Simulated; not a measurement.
**5 guesses for Sc2Al3As3 and where they end**

The calculation used DFT PBE, scalar-relativistic, plane waves, PAW. All cells share a 420 eV cutoff and Γ-centred k meshes spaced about 0.3 Å⁻¹ or finer (0.25 for metals, 2π included). No spin polarisation in the final relaxations.

Each guess was relaxed in cell and atoms at zero pressure, within the symmetry of its start. Temperature and zero-point effects are left out. Coordination counts As atoms around Al and Sc (those within 1.25 times the shortest such distance or 1.15 times the sum of covalent radii, 1.27 where that leaves under three; a plus sign parts nearer from farther groups; the shortest distance is added where it exceeds 1.18 times the sum of covalent radii; a slash parts the counts of unlike sites).

```
guess                            made from  start group  V start (Å³/atom)  end group  V end (Å³/atom)      coordination at the end  gap on mesh (eV)  E over the lowest end (meV/atom)
    1  a cell proposed by chemical analogy       P4/mmm               18.4     P4/mmm             19.2      Sc 5, Al 4 from 2.9 Å/6                 0                               130
    2  a cell proposed by chemical analogy        P-3m1               18.6      P-3m1             20.2      Sc 6, Al 3/6 from 3.9 Å                 0                                 0
    3                       Nb2Al3Ga3 type        P-4m2               18.0      P-4m2             18.2  Sc 4+2, Al 4 from 3.0 Å/4+4                 0                               124
    4                       Nd2In3Sn3 type         Pmmm               18.9       Pmmm             18.6      Sc 6, Al 4/4 from 2.8 Å                 0                               142
    5                       Nb3Al2Mo3 type          R32               19.2          ?                ?                            ?                 ?                                 ?
```

Guess 5 as it starts:

```cif
data_structure
_symmetry_space_group_name_H-M 'R32:H'
_symmetry_Int_Tables_number 155
_cell_length_a 7.5909
_cell_length_b 7.5909
_cell_length_c 9.2402
_cell_angle_alpha 90.000
_cell_angle_beta 90.000
_cell_angle_gamma 120.000
_cell_volume 461.11
loop_
_atom_site_label
_atom_site_type_symbol
_atom_site_symmetry_multiplicity
_atom_site_Wyckoff_symbol
_atom_site_fract_x
_atom_site_fract_y
_atom_site_fract_z
_atom_site_occupancy
Sc1 Sc 6 c 0.00000 0.00000 0.75189 1
Al1 Al 9 e 0.74625 0.00000 0.50000 1
As1 As 9 d 0.91639 0.33333 0.33333 1
```

**Question.** Predict the end of this guess and its energy over the lowest end.

**Answer.** It ends in space group R32 (No. 155), with a = 7.029 Å, c = 10.638 Å, 19.0 Å³/atom and no gap. It lies 130 meV/atom over the lowest end, within the noise of guess 3 and within the noise of guess 1. Counting As atoms around Al and Sc, this end has Sc 6, Al 4 and the lowest (guess 2) has Sc 6, Al 3/6 from 3.9 Å.

```yaml
crystal:
  lattice:
    - [3.51448, 2.02909, 3.54600]
    - [-3.51448, 2.02909, 3.54600]
    - [0.00000, -4.05817, 3.54600]
  atoms:
    - { symbol: Sc, position: [0.82702, 0.82702, 0.82702] }
    - { symbol: Sc, position: [0.17298, 0.17298, 0.17298] }
    - { symbol: Al, position: [0.28426, 0.71574, 0.50000] }
    - { symbol: Al, position: [0.71574, 0.50000, 0.28426] }
    - { symbol: Al, position: [0.50000, 0.28426, 0.71574] }
    - { symbol: As, position: [0.31934, 0.68066, 0.00000] }
    - { symbol: As, position: [0.68066, 0.00000, 0.31934] }
    - { symbol: As, position: [0.00000, 0.31934, 0.68066] }
```

Energies over the elements count from the elements' standard structures at the same level, with no fitted energy shifts.

**Question.** Is the lowest end bound against the elements?

**Answer.** Yes: its formation energy is −0.65 eV/atom. A negative formation energy is needed for stability but isn't enough: competing phases decide.

For metals, differences of a few meV/atom aren't resolved. The reference form of As is held partly by dispersion forces, which this level lacks. With atoms moved at random, P-3m1 came back. Without a clear test, and held by symmetry: P-4m2, R32, P4/mmm and Pmmm. A lower structure may well exist outside this small set. Some candidate types were left out of the draw beforehand, so a known form may be missing.

Cost: 10 of the runs behind this (PBE cell relaxation; inputs of 8 atoms) took 29 s to 4.5 min of wall time each (median 2.1 min), on one thread of Arm Neoverse V1. Launch command: `dft run input.yaml --threads 1 --pin off --max-ram 2560MiB --backend cpu --events-out ev --progress --plain --runs-dir out`. The hosts were shared, so the times are rough. The program was a development build.
